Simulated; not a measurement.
The calculation used an electronic-structure code, DFT PBE, scalar-relativistic, plane waves, PAW. Settings: cutoff 420 eV, Γ-centred meshes spaced at most about 0.3 Å⁻¹, and about 0.25 Å⁻¹ or finer for metals (2π included), Gaussian smearing. No spin polarisation.

Each guess is relaxed in cell and atoms at zero pressure, on a coarse mesh first where it starts far from rest and then on a converged one. The steps can't lower the symmetry of the start, but it can rise. Energies are static (0 K, no zero-point motion).

Two unrelaxed guesses for HfSi₃:

A.

```
CELL_PARAMETERS angstrom
3.92458 0.00000 0.00000
0.00000 3.92458 0.00000
0.00000 0.00000 4.15332
ATOMIC_POSITIONS crystal
Hf 0.50000 0.50000 0.50000
Si 0.00000 0.50000 0.50000
Si 0.50000 0.00000 0.50000
Si 0.50000 0.50000 0.00000
```

B.

```
CELL_PARAMETERS angstrom
3.92355 0.00000 0.00000
0.00000 3.92355 0.00000
0.00000 0.00000 3.92355
ATOMIC_POSITIONS crystal
Hf 0.00000 0.00000 0.00000
Si 0.00000 0.50000 0.50000
Si 0.50000 0.00000 0.50000
Si 0.50000 0.50000 0.00000
```

Question: Do they relax into the same structure? If not, which is lower?

Answer: No. B ends lower, by 1.05 eV/atom. A: P4/mmm at 16.0 Å³/atom → Pm-3m (ReO3 type) at 32.9 Å³/atom; B: Pm-3m at 15.1 Å³/atom → Pm-3m (Cu3Au (L1_2) type) at 15.7 Å³/atom. Counting Si atoms around Hf (those within 1.25 times the shortest such distance or 1.15 times the sum of covalent radii, 1.27 where that leaves under three), the end of A has Hf 6 and the end of B has Hf 12. End of A. Conventional cell: a = 5.085 Å. Around Hf lie 6 Si at 2.54 Å; Si has 2 Hf at 2.54 Å. End of B. Conventional cell: a = 3.974 Å. Hf has 12 Si at 2.81 Å; Si has 4 Hf at 2.81 Å and 8 Si at 2.81 Å.

Ends held by symmetry can be saddle points. Neither end is the lowest form computed: that has the TiAl3 (D0_22) type, space group I4/mmm (No. 139) and lies 67 meV/atom below the better end. These runs have no spin–orbit coupling, which can matter for Hf. Some candidate types were left out of the draw beforehand, so a known form may be missing.
